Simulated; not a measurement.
All numbers below come from DFT PBE, scalar-relativistic, plane waves, PAW. Settings: cutoff 420 eV, Γ-centred meshes spaced at most about 0.3 Å⁻¹, and about 0.25 Å⁻¹ or finer for metals (2π included), Gaussian smearing. No spin polarisation.

Each guess is relaxed in cell and atoms at zero pressure, on a coarse mesh first where it starts far from rest and then on a converged one. The steps can't lower the symmetry of the start, but it can rise. Energies are static (0 K, no zero-point motion).

Two unrelaxed guesses for CsBe2Se4:

A.

```
CELL_PARAMETERS angstrom
-3.39493 4.48048 6.03677
3.39493 -4.48048 6.03677
3.39493 4.48048 -6.03677
ATOMIC_POSITIONS crystal
Cs 0.50000 0.50000 0.00000
Be 0.68840 0.50000 0.18840
Be 0.31160 0.50000 0.81160
Se 0.00000 0.00000 0.50000
Se 0.50000 0.00000 0.00000
Se 0.50000 0.50000 0.50000
Se 0.00000 0.50000 0.00000
```

B.

```
CELL_PARAMETERS angstrom
6.08942 0.00000 0.00000
-3.04471 5.27359 0.00000
0.00000 0.00000 6.32299
ATOMIC_POSITIONS crystal
Cs 0.00000 0.00000 0.00000
Be 0.33333 0.66667 0.50000
Be 0.66667 0.33333 0.50000
Se 0.33333 0.66667 0.17935
Se 0.66667 0.33333 0.17935
Se 0.66667 0.33333 0.82065
Se 0.33333 0.66667 0.82065
```

Question: Do they relax into the same structure? If not, which is lower?

Answer: No. A ends lower, by 56 meV/atom. A: Immm at 52.5 Å³/atom → Immm at 36.4 Å³/atom; B: P6/mmm at 29.0 Å³/atom → P6/mmm at 32.6 Å³/atom. Counting Se atoms around Be and Cs (those within 1.25 times the shortest such distance or 1.15 times the sum of covalent radii), the end of A has Cs 8, Be 4 and the end of B has Cs 12, Be 2. End of A. Conventional cell: a = 5.565 Å, b = 7.071 Å, c = 12.945 Å. Cs has 2 Be at 3.42 Å and 8 Se at 3.94 Å; Be is surrounded by 4 Se at 2.26 Å and 1 Cs at 3.42 Å; around Se lie 2 Be at 2.26 Å, 2 Se at 2.78 Å, 2 Se at 3.54 Å and 2 Cs at 3.94 Å. End of B. Conventional cell: a = 5.604 Å, c = 8.379 Å. Cs has 12 Se at 3.90 Å; around Be lie 2 Se at 2.01 Å; Se has 1 Be at 2.01 Å, 3 Se at 3.24 Å, 3 Be at 3.81 Å and 3 Cs at 3.90 Å.

Ends held by symmetry can be saddle points. In Immm, P6/mmm an odd number of electrons in the primitive cell allows no gap without spin; a larger cell or a magnetic state could open one. A magnetic state wasn't ruled out in cells without spin, among them Immm, P6/mmm.
